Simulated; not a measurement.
Computed with DFT PBE, scalar-relativistic, plane waves, PAW. All cells share a 420 eV cutoff and Γ-centred k meshes spaced at most about 0.3 Å⁻¹ (about 0.25 or finer for metals, 2π included). No spin polarisation in the final relaxations.

Temperature and zero-point effects are left out.

Two forms of Cd2TeO3 were relaxed alike.

A.

```
CELL_PARAMETERS angstrom
6.00676 0.00000 0.00000
-3.00338 5.20201 0.00000
0.00000 0.00000 3.02273
ATOMIC_POSITIONS crystal
Cd 0.33333 0.66667 0.50000
Cd 0.66667 0.33333 0.50000
Te 0.00000 0.00000 0.50000
O 0.00000 0.50000 0.00000
O 0.50000 0.00000 0.00000
O 0.50000 0.50000 0.00000
```

B.

```
CELL_PARAMETERS angstrom
2.93241 -5.07147 0.00000
2.93241 5.07147 0.00000
0.00000 0.00000 3.45523
ATOMIC_POSITIONS crystal
Cd 0.00000 0.50000 0.50000
Cd 0.50000 0.00000 0.50000
Te 0.50000 0.50000 0.00000
O 0.28504 0.71496 0.00000
O 0.71496 0.28504 0.00000
O 0.00000 0.00000 0.50000
```

Question: Which would you expect to be lower, and how large is the difference?

Answer: B is lower, by 35 meV/atom. A has space group P6/mmm (No. 191), 15.7 Å³/atom and no gap on its mesh; B has space group Cmmm (No. 65), 17.1 Å³/atom and no gap. Counting O or Te atoms around Cd (for each partner element, those within 1.25 times its shortest distance or 1.15 times the sum of covalent radii, where it is the nearest in units of that sum or under 1.3), A has Cd 9 and B has Cd 8. A holds Te–Te chains (shortest 3.02 Å); in B the shortest Te–Te distance is 3.46 Å. The lower one is the more open, so pressure narrows the difference. In A, Cd is surrounded by 6 O at 2.30 Å, 2 Cd at 3.02 Å, 3 Cd at 3.47 Å and 3 Te at 3.47 Å; Te has 2 Te at 3.02 Å, 12 O at 3.36 Å and 6 Cd at 3.47 Å; O is surrounded by 4 Cd at 2.30 Å, 6 O at 3.00–3.02 Å and 4 Te at 3.36 Å. In B, Cd has 4 O at 2.29 Å, 2 O at 2.93 Å, 2 Cd at 2.93 Å and 4 Te at 3.40 Å; Te has 2 O at 2.18 Å, 8 Cd at 3.40 Å and 4 O at 3.40 Å; O on a site of symmetry m2m has 1 Te at 2.18 Å, 4 Cd at 2.29 Å, 2 O at 3.02 Å and 4 O at 3.37–3.46 Å; 1 more site not described. Both come from invented guesses. A third cell relaxed alike, in P6/mmm, lies 213 meV/atom below the lower of the two.

Spin–orbit coupling, which can matter for Te, is left out. Cells relaxed within their symmetry can be saddle points.

Run times: 3 of the runs behind this (PBE cell relaxation; inputs of 6 atoms) needed 1.9 to 3.8 min of wall time each, on one thread of Intel Xeon at 2.7 GHz. Launch command: `dft run input.yaml --threads 1 --pin off --max-ram 2560MiB --backend cpu --events-out ev --progress --plain --runs-dir out`. The hosts were shared, and the program was a development build.
